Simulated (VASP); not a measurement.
# Si: deformation potentials

Si, Fd-3m (no. 227), 2 atoms in the cell. PBE, deformation potentials by finite strains; PAW potentials Si (PBE set).

Variation: hydrostatic, xx deformation; Step (strain; for the hydrostatic kind the relative change of volume): 0.01; Strains: hydrostatic, xx.

## Input

INCAR.step1:
```
PREC = Accurate
ENCUT = 320
EDIFF = 1E-8
LREAL = False
LASPH = True
LWAVE = False
LCHARG = False
ALGO = Normal
NELM = 100
ISMEAR = 0
SIGMA = 0.01
EFERMI = MIDGAP
GGA = PE
IBRION = 2
ISIF = 3
NSW = 60
EDIFFG = -0.001
```

INCAR.step2, as INCAR.step1 but for:
```
- IBRION = 2
- ISIF = 3
- NSW = 60
- EDIFFG = -0.001
+ ISYM = 0
+ NBANDS = 12
```

INCAR.step3, as INCAR.step2 but for:
```
- ISYM = 0
+ ICORELEVEL = 1
```

INCAR.step5, as INCAR.step3 but for:
```
- ICORELEVEL = 1
- NBANDS = 12
+ IBRION = 2
+ ISIF = 2
+ NSW = 40
+ EDIFFG = -0.001
```

KPOINTS.step1:
```
k-points
0
Gamma
  10 10 10
```

KPOINTS.step3:
```
k-points
0
Gamma
  7 7 7
```

KPOINTS_OPT:
```
Gamma, valence top, conduction bottom
5
Reciprocal
 0.0000000000  0.0000000000  0.0000000000 1
 0.0000000000  0.0000000000  0.0000000000 1
 0.4000000000  0.4000000000  0.0000000000 1
 0.0000000000  0.4000000000  0.4000000000 1
 0.4000000000  0.0000000000  0.4000000000 1
```

POSCAR.step1:
```
Si
1.0
    0.0000000000      2.7218511865      2.7218511865
    2.7218511865      0.0000000000      2.7218511865
    2.7218511865      2.7218511865      0.0000000000
Si
2
Direct
    0.5000000000      0.5000000000      0.5000000000
    0.7500000000      0.7500000000      0.7500000000
```

POSCAR.step2:
```
Si
 1.0000000000000000
     0.0000000000000000    2.7333846027076958    2.7333846027076958
     2.7333846027076958    0.0000000000000000    2.7333846027076958
     2.7333846027076958    2.7333846027076958   -0.0000000000000000
 Si
   2
Direct
  0.5000000000000000  0.5000000000000000  0.5000000000000000
  0.7500000000000000  0.7500000000000000  0.7500000000000000
```

POSCAR.step3:
```
Si
 1.0000000000000000
     0.0000000000000000    2.7242884893099917    2.7242884893099917
     2.7242884893099917    0.0000000000000000    2.7242884893099917
     2.7242884893099917    2.7242884893099917   -0.0000000000000000
 Si
   2
Direct
  0.5000000000000000  0.5000000000000000  0.4999999999999999
  0.7500000000000003  0.7500000000000003  0.7499999999999998
```

POSCAR.step4:
```
Si
 1.0000000000000000
     0.0000000000000000    2.7425110870735510    2.7425110870735510
     2.7425110870735510    0.0000000000000000    2.7425110870735510
     2.7425110870735510    2.7425110870735510   -0.0000000000000000
 Si
   2
Direct
  0.4999999999999999  0.4999999999999999  0.5000000000000002
  0.7499999999999999  0.7499999999999999  0.7500000000000002
```

POSCAR.step5:
```
Si
 1.0000000000000000
     0.0000000000000000    2.7333846027076958    2.7333846027076958
     2.7060507566806189    0.0000000000000000    2.7333846027076958
     2.7060507566806189    2.7333846027076958    0.0000000000000000
 Si
   2
Direct
  0.5000000000000000  0.5000000000000000  0.5000000000000000
  0.7499999999999998  0.7500000000000001  0.7500000000000001
```

POSCAR.step6:
```
Si
   1.00000000000000
     0.0000000000000000    2.7333846027076958    2.7333846027076958
     2.7060507566806189    0.0000000000000000    2.7333846027076958
     2.7060507566806189    2.7333846027076958    0.0000000000000000
  Si
     2
Direct
     0.5000000000000000    0.5000000000000000    0.5000000000000000
     0.7500000000000000    0.7500000000000000    0.7500000000000000
```

POSCAR.step7:
```
Si
 1.0000000000000000
     0.0000000000000000    2.7333846027076958    2.7333846027076958
     2.7607184487347727    0.0000000000000000    2.7333846027076958
     2.7607184487347727    2.7333846027076958    0.0000000000000000
 Si
   2
Direct
  0.5000000000000000  0.5000000000000000  0.5000000000000000
  0.7500000000000000  0.7500000000000000  0.7500000000000000
```

POSCAR.step8:
```
Si
   1.00000000000000
     0.0000000000000000    2.7333846027076958    2.7333846027076958
     2.7607184487347727    0.0000000000000000    2.7333846027076958
     2.7607184487347727    2.7333846027076958    0.0000000000000000
  Si
     2
Direct
     0.5000000000000000    0.5000000000000000    0.5000000000000000
     0.7500000000000000    0.7500000000000000    0.7500000000000000
```

Commands (each step's output is kept before the next begins):
```
cat potpaw_PBE.64/Si/POTCAR > POTCAR
cp INCAR.step1 INCAR
cp KPOINTS.step1 KPOINTS
cp POSCAR.step1 POSCAR
mpirun -np 2 vasp_std > vasp.out
cp CONTCAR POSCAR
cp INCAR.step2 INCAR
cp POSCAR.step2 POSCAR
mpirun -np 2 vasp_std > vasp.out
cp INCAR.step3 INCAR
cp KPOINTS.step3 KPOINTS
cp POSCAR.step3 POSCAR
mpirun -np 2 vasp_std > vasp.out
cp POSCAR.step4 POSCAR
mpirun -np 2 vasp_std > vasp.out
cp INCAR.step5 INCAR
cp POSCAR.step5 POSCAR
mpirun -np 2 vasp_std > vasp.out
cp INCAR.step3 INCAR
cp POSCAR.step6 POSCAR
mpirun -np 2 vasp_std > vasp.out
cp INCAR.step5 INCAR
cp POSCAR.step7 POSCAR
mpirun -np 2 vasp_std > vasp.out
cp INCAR.step3 INCAR
cp POSCAR.step8 POSCAR
mpirun -np 2 vasp_std > vasp.out
```

## Result

- Gap deformation potential per relative change of volume (eV): 1.70
- The same for the direct gap at Gamma per relative change of volume (eV): -0.43
- Gap deformation potential per strain xx, mean over the states that are equal without strain (eV): 1.70

Shift of the valence top, mean over its states that are equal at rest, against the deepest core levels (eV):

| k point | per relative change of volume | per strain xx |
|---|---|---|
| 0.000 0.000 0.000 | 3.69 | 3.68 |

Shift of the conduction bottom, mean over its states that are equal at rest, against the deepest core levels (eV):

| k point | per relative change of volume | per strain xx |
|---|---|---|
| 0.400 0.400 0.000 | 5.38 | 2.42 |
| 0.000 0.400 0.400 | 5.38 | 11.30 |
| 0.400 0.000 0.400 | 5.38 | 2.42 |

Limits: Shifts of single edges take the deepest core levels as the reference, which a strain moves a little too; edges are followed at points of the search mesh, which may miss the true minimum.

VASP 6.6.1 took 118 s on 2 cores (Intel Xeon Platinum 8259CL @ 2.50GHz (Skylake/Cascade Lake)), a shared host.
